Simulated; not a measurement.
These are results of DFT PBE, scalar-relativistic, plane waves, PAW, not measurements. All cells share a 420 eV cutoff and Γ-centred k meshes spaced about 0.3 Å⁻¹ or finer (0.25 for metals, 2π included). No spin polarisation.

Relaxed structures of Cd2TeSe5, with energies over the first row. Coordination counts Se atoms around Cd and Te (those within 1.25 times the shortest such distance or 1.15 times the sum of covalent radii; a plus sign parts nearer from farther groups).

```csv
#,form,sites,V (Å³/atom),coordination,ΔE (meV/atom)
1,I4/m,"Cd 4d; Te 2a; Se 8h, 2b",25.8,"Cd 4, Te 4+2",0
2,Cmm2,"Cd 4c; Te 2a; Se 2b, 4e, 4d",29.0,"Cd 4, Te 2+2",23
3,C2/m,"Cd 4i; Te 2a; Se 2c, 2b, 2d, 4i",24.7,"Cd 5, Te 4",40
```

A further structure, relaxed alike:

```
CELL_PARAMETERS angstrom
4.39550 0.00000 0.00000
0.00000 4.60421 0.00000
0.00000 0.00000 14.38844
ATOMIC_POSITIONS crystal
Cd 0.00000 0.00000 0.01182
Cd 0.50000 0.50000 0.00524
Te 0.00000 0.00000 0.36916
Se 0.00000 0.50000 0.11845
Se 0.50000 0.00000 0.90045
Se 0.50000 0.00000 0.46501
Se 0.50000 0.50000 0.62772
Se 0.00000 0.50000 0.70216
```

Task: Place it among the others.

Result: It is the highest, 93 meV/atom above row 1, with space group Pmm2 (No. 25) and 36.4 Å³/atom. Counting Se atoms around Cd and Te, this cell has Cd 4, Te 2 and row 1 has Cd 4, Te 4+2. This cell holds Se–Se chains (shortest 2.44 Å); in row 1 the shortest Se–Se distance is 2.74 Å, near bonding range too. Cd on its first site is surrounded by 4 Se at 2.72–2.77 Å and 4 Cd at 3.18 Å; around Cd on its second site lie 4 Se at 2.74–2.75 Å and 4 Cd at 3.18 Å; Te is surrounded by 2 Se at 2.59 Å; around Se on its first site lie 4 Cd at 2.74–2.77 Å; 4 more sites not described.

The k mesh leaves some 4 meV/atom of noise in the energy of each metallic cell. No dispersion correction is applied, so the spacing and binding between layers, chains or molecules are poorly described (Cmm2, Pmm2), and this can change margins and order among such cells. These runs have no spin–orbit coupling, which can matter for Te. With atoms moved at random, row 1 came back. Row 2, row 3 and the further cell had no clear such test and can be saddle points.

Wall time of the runs, where recorded: PBE cell relaxation (4 runs, 8 atoms), 2.5 to 15 min each on one thread; PBE phonon run, 17 min on 3 threads. They ran on Intel Xeon at 2.7 GHz. Launch command of the longest: `dft run input.yaml --threads 3 --pin off --max-ram 7680MiB --backend cpu --events-out ev --progress --plain --runs-dir out`. Each time covers all that its run computed. The hosts were shared, and the program was a development build.
